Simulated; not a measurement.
Bands of CoN

```
Co N
1.0
     0.00000    2.00063    2.00063
     2.00063    0.00000    2.00063
     2.00063    2.00063    0.00000
Co N
1 1
Direct
  0.00000 0.00000 0.00000
  0.50000 0.50000 0.50000
```

Atoms are numbered in the order listed.

The conventional cell has a = 4.001 Å, b = 4.001 Å, c = 4.001 Å, α = 90.00°, β = 90.00°, γ = 90.00°. Co (atom 1) has 6 N at 2.00 Å as nearest neighbours. Around N (atom 2) lie 6 Co at 2.00 Å.

The structure comes from a relaxation in the same program, started in the rocksalt type, and has space group Fm-3m. Whether it is a known phase or the ground state wasn't checked.

Other magnetic orders may lie lower; this is the state that the run reached.

These are results of DFT, PBE, all-electron LAPW, scalar-relativistic, not measurements.

The runs use a Γ-centred 14×14×14 k mesh, Fermi–Dirac smearing of 0.08 eV, basis error target 1 meV/atom, spin-polarised from start moments Co1 2 μB, ending with a cell moment of 0.15 μB.

Points in fractions of the reciprocal vectors of this cell: Γ (0, 0, 0), X (0.5, 0, 0.5), U (0.625, 0.25, 0.625), K (0.375, 0.375, 0.75), L (0.5, 0.5, 0.5), W (0.5, 0.25, 0.75). The path joins them by straight lines in the order Γ–X–U–K–Γ–L–W–X; legs that retrace an earlier one aren't tabulated. Energies are in eV from the Fermi level.

Question: Metal or insulator at this level of theory?

Answer: No gap opens: metallic or semimetallic.

Question: Tabulate bands 8 to 15 of the spin-up channel, counted from the lowest band of the run, along the path.

Answer: 
| k (1/Å) | point | band 8 | band 9 | band 10 | band 11 | band 12 | band 13 | band 14 | band 15 |
| --- | --- | --- | --- | --- | --- | --- | --- | --- | --- |
| 0.00 | Γ | -2.24 | -2.24 | -1.74 | -1.74 | -1.11 | -1.11 | -1.11 | 7.05 |
| 0.39 |  | -2.79 | -2.79 | -2.46 | -1.66 | -0.50 | -0.50 | 0.62 | 8.19 |
| 0.79 |  | -3.25 | -3.25 | -2.97 | -1.46 | -0.08 | -0.08 | 1.46 | 10.23 |
| 1.18 |  | -3.45 | -3.25 | -3.25 | -1.25 | -0.35 | -0.35 | 1.20 | 9.49 |
| 1.57 | X | -3.64 | -3.11 | -3.11 | -1.17 | -0.65 | -0.65 | 0.63 | 8.61 |
| 1.71 |  | -4.05 | -3.32 | -2.82 | -0.90 | -0.66 | -0.63 | 0.64 | 8.77 |
| 1.85 |  | -4.74 | -3.75 | -2.42 | -0.70 | -0.57 | -0.29 | 0.67 | 9.22 |
| 1.99 |  | -5.49 | -4.19 | -2.05 | -0.76 | -0.48 | 0.44 | 0.67 | 9.81 |
| 2.13 | U | -6.21 | -4.58 | -1.68 | -0.85 | -0.36 | 0.66 | 1.21 | 10.37 |
| 2.37 |  | -6.16 | -4.92 | -1.35 | -0.89 | -0.38 | 0.66 | 1.42 | 11.05 |
| 2.61 |  | -5.96 | -5.19 | -1.01 | -1.01 | -0.45 | 0.70 | 1.41 | 12.06 |
| 2.85 |  | -6.16 | -4.92 | -1.35 | -0.89 | -0.38 | 0.66 | 1.42 | 11.05 |
| 3.09 | K | -6.21 | -4.58 | -1.68 | -0.85 | -0.36 | 0.66 | 1.21 | 10.37 |
| 3.50 |  | -5.73 | -5.19 | -1.22 | -0.91 | 0.00 | 0.50 | 3.06 | 10.73 |
| 3.92 |  | -4.84 | -4.55 | -1.69 | -1.11 | 0.03 | 0.23 | 3.02 | 9.91 |
| 4.34 |  | -3.54 | -3.18 | -2.08 | -1.72 | -0.49 | -0.32 | 1.07 | 8.19 |
| 4.75 | Γ | -2.24 | -2.24 | -1.74 | -1.74 | -1.11 | -1.11 | -1.11 | 7.05 |
| 5.09 |  | -3.10 | -3.10 | -2.00 | -2.00 | -0.97 | 0.30 | 0.30 | 7.84 |
| 5.43 |  | -4.34 | -4.34 | -1.61 | -1.61 | -0.70 | 1.88 | 1.88 | 8.86 |
| 5.77 |  | -5.15 | -5.15 | -1.18 | -1.18 | -0.33 | 3.06 | 3.06 | 8.25 |
| 6.11 | L | -5.43 | -5.43 | -1.00 | -1.00 | -0.12 | 3.51 | 3.51 | 7.64 |
| 6.39 |  | -5.51 | -5.35 | -1.06 | -1.00 | -0.18 | 2.87 | 3.21 | 8.49 |
| 6.67 |  | -5.73 | -5.18 | -1.12 | -1.03 | -0.31 | 1.71 | 2.40 | 10.24 |
| 6.95 |  | -5.96 | -5.19 | -1.01 | -1.01 | -0.45 | 0.70 | 1.41 | 12.06 |
| 7.22 | W | -6.07 | -5.49 | -0.84 | -0.84 | -0.65 | 0.21 | 0.95 | 11.83 |
| 7.42 |  | -5.57 | -5.24 | -1.21 | -0.66 | -0.65 | 0.13 | 0.88 | 11.12 |
| 7.62 |  | -4.94 | -4.56 | -1.79 | -0.65 | -0.62 | -0.16 | 0.75 | 9.87 |
| 7.81 |  | -4.22 | -3.66 | -2.52 | -0.73 | -0.65 | -0.64 | 0.66 | 8.94 |
| 8.01 | X | -3.64 | -3.11 | -3.11 | -1.17 | -0.65 | -0.65 | 0.63 | 8.61 |

Time and hardware: the run behind this (2 atoms in its input) took 89 s of wall time on one thread (processor not recorded). The program was a development build.
